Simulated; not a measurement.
**Convergence notes, G0W0 on MgHfN2 (ordering on rocksalt)**

MgHfN2, ordered on the rocksalt lattice (R-3m) with 4 atoms a cell, relaxed with r2SCAN; one-shot G0W0 without spin-orbit coupling. Spin-unpolarised throughout. Whether this structure exists isn't addressed.

Space group R-3m:H (No. 166). a = 3.181 Å, b = 3.181 Å, c = 15.351 Å, α = 90.00°, β = 90.00°, γ = 120.00°
```tsv
atom	site	symmetry	x	y	z
Mg	3a	-3m	0.0000	0.0000	0.0000
Hf	3b	-3m	0.3333	0.6667	0.1667
N	6c	3m	0.0000	0.0000	0.2456
```

Gaps are read over the mesh points alone. G0W0 values are finite-basis, finite-mesh values.
```
start  potentials      frequency model   mesh  empty bands  screening cutoff (eV)  Kohn-Sham gap (eV)  G0W0 gap (eV)       rough cost
  PBE         PAW  contour deformation  6×6×6           72                     80                1.17           1.74   6 core-minutes
  PBE         PAW  contour deformation  6×6×6          168                    140                1.17           1.87  16 core-minutes
  PBE         PAW  contour deformation  6×6×6          309                    210                1.17           1.96  50 core-minutes
```

The quasiparticle gap on this mesh is 1.96 eV (Γ to F), against 1.17 eV from PBE: +0.79 eV. Renormalisation factors Z lie between 0.73 and 0.80.

Raising bands and cutoff together moves the gap by +0.13 eV (80 to 140 eV), then +0.09 eV (140 to 210 eV); the last step is still large, so the basis limit isn't reached.

Hardware for the timed runs behind this: 2 threads of Arm Neoverse V2. The hosts were shared, and the program was a development build.
